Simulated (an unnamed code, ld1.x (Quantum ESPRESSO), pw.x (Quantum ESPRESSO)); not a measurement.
Equation-of-state test of one ultrasoft potential (manganese)

Mn, ultrasoft, made with ld1.x (Quantum ESPRESSO) 7.5 (LDA (PW92), scalar-relativistic). Core [Ne], reference 3s2 3p6 3d5 4s1.75 4p0.25. Waves: 3s (bound): rcut 1.15, rcutus 1.25 bohr; 4s (bound): rcut 1.15, rcutus 1.25 bohr; 3p (bound): rcut 1.65, rcutus 1.75 bohr; 4p (bound): rcut 1.65, rcutus 1.75 bohr; 3d (bound): rcut 1.40, rcutus 1.90 bohr; 3d channel at 3.6 Ry: rcut 1.40, rcutus 1.90 bohr. Local part: all-electron potential smoothed inside 1.40 bohr (lloc = -1). Core correction: Bessel-smoothed model core, default radius (core density twice the valence density). Augmentation charge: PSQ, radius 1.30 bohr.

Crystal test: fcc Mn in pw.x 7.5, no spin, 16³ k-points, Fermi–Dirac smearing 0.01 Ry, cutoffs 55/440 Ry. The lattice is a test structure that the element need not adopt, and mesh and smearing are coarse. Spin polarisation and strong correlation are left out, which matters for this element.

pw.x input:

```
&control
  calculation='scf', prefix='x', pseudo_dir='./', outdir='./tmp', tstress=.true., disk_io='low'
/
&system
  ibrav=0, nat=1, ntyp=1, ecutwfc=55, ecutrho=440, nbnd=15,
  occupations='smearing', smearing='fd', degauss=0.01
/
&electrons
  conv_thr=1e-09, mixing_beta=0.4, electron_maxstep=70
/
ATOMIC_SPECIES
Mn 1.0 Mn.UPF
CELL_PARAMETERS angstrom
  0.00000000 1.71582682 1.71582682
  1.71582682 0.00000000 1.71582682
  1.71582682 1.71582682 0.00000000
ATOMIC_POSITIONS crystal
Mn 0.0000 0.0000 0.0000
K_POINTS automatic
16 16 16 0 0 0
```

```bash
pw.x < Mn.scf.in > Mn.scf.out
```

Question: How does the run end?

Answer: Failed (cdiaghg: S matrix not positive definite). The atomic test gives a lowest overlap eigenvalue of -0.27 in the p channel. The ghost test of this file was not conclusive. Its overlap operator is not positive definite. Atomic configuration tests: test run stopped at test 4 of 9 (negative rho). The log shows:

```
Message from routine setup:
     using ibrav=0 with symmetry is DISCOURAGED, use correct ibrav instead
     lattice parameter (alat)  =       4.5855  a.u.
     unit-cell volume          =      68.1784 (a.u.)^3
     number of electrons       =        15.00
     number of Kohn-Sham states=           15
     kinetic-energy cutoff     =      55.0000  Ry
     charge density cutoff     =     440.0000  Ry
     scf convergence threshold =      1.0E-09
     Exchange-correlation= PW
     number of k points=   145  Fermi-Dirac smearing, width (Ry)=  0.0100
     iteration #  1     ecut=    55.00 Ry     beta= 0.40
     Error in routine cdiaghg (57):
     S matrix not positive definite
```
